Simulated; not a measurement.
The calculation used an electronic-structure code, DFT PBE, scalar-relativistic, plane waves, PAW. All cells share a 420 eV cutoff and Γ-centred k meshes spaced at most about 0.3 Å⁻¹ (about 0.25 or finer for metals, 2π included). No spin polarisation.

All energies are static (0 K, no zero-point motion).

Question: Which of these relaxed structures of ScIn3N2 is the lowest in energy?
A.

```xyz
6
Lattice="3.0741 0.0000 0.0000 0.0000 3.0741 0.0000 0.0000 0.0000 14.3701" Properties=species:S:1:pos:R:3 pbc="T T T"
Sc    0.0000    0.0000    7.1851
In    0.0000    0.0000    0.0000
In    0.0000    0.0000   10.6449
In    0.0000    0.0000    3.7253
N     1.5370    1.5370    0.0000
N     1.5370    1.5370    7.1851
```

B.

```xyz
6
Lattice="3.3055 0.0000 0.0000 -1.6527 2.8626 0.0000 0.0000 0.0000 11.3168" Properties=species:S:1:pos:R:3 pbc="T T T"
Sc    0.0000    0.0000    0.0000
In    1.6527    0.9542    2.6533
In    0.0000    1.9084    8.6635
In    0.0000    0.0000    5.6584
N     1.6527    0.9542   10.0888
N     0.0000    1.9084    1.2280
```

Answer: B. The other, A, lies 0.40 eV/atom higher. Forms: B P-3m1; A P4/mmm. Counting N atoms around In and Sc (those within 1.25 times the shortest such distance or 1.15 times the sum of covalent radii; a plus sign parts nearer from farther groups; the shortest distance is added where it is long for a bond; a slash parts the counts of unlike sites): B has Sc 6, In 3/6+6 from 4.8 Å; A has Sc 4, In 4/8 from 4.1 Å. Both come from invented guesses.

Weakly bound directions are ill-defined at this level, which has no dispersion term (P4/mmm), and this can change margins and order among such cells. Cells relaxed within their symmetry can be saddle points. Some structure types and database cells were kept out of the candidates from the start, so a known form may be missing.
